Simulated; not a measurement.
BeBr2, CdCl2 type (r2SCAN+rVV10 geometry), in the program:

```yaml
crystal:
  lattice:
    - [1.74279, 1.00620, 6.11286]
    - [-1.74279, 1.00620, 6.11286]
    - [0.00000, -2.01240, 6.11286]
  atoms:
    - { symbol: Be, position: [0.00000, 0.00000, 0.00000] }
    - { symbol: Br, position: [0.25883, 0.25883, 0.25883] }
    - { symbol: Br, position: [0.74117, 0.74117, 0.74117] }
```

G0W0@PBE with 241 empty bands, a screening cutoff of 140 eV and a 4×4×4 mesh (PAW, contour deformation) gives 5.767 eV over the mesh points, from a PBE gap of 4.078 eV; it sums over 249 bands with 239 plane waves in the screening and a wave cutoff of 420 eV. The G0W0 figures hold for the stated bands, cutoff and mesh and aren't extrapolated. Spin-unpolarised throughout. Whether this structure exists isn't addressed.

**Question.** Estimate the gap with empty bands 444, screening cutoff 210 eV.

**Answer.** 5.852 eV (+0.085 eV), from a Kohn-Sham gap of 4.078 eV.

**Question.** Another run gave a Kohn-Sham gap of 4.087 eV and a G0W0 gap of 5.702 eV, summing over 250 bands with 239 plane waves in the screening and a wave cutoff of 1800 eV. What was changed?

**Answer.** Potentials of the kind norm-conserving. The wave cutoff gives it away.

The runs are scalar-relativistic, without spin-orbit coupling.

Run times: 3 timed runs behind this (inputs of 3 atoms) took 92 s to 8.1 min of wall time each, on 2 threads of Arm Neoverse V1. Launch command: `dft run input.yaml --threads 2 --pin off --max-ram 3686MiB --backend cpu --events-out ev --progress --plain --runs-dir out`. The hosts were shared with other jobs. The program was a development build.
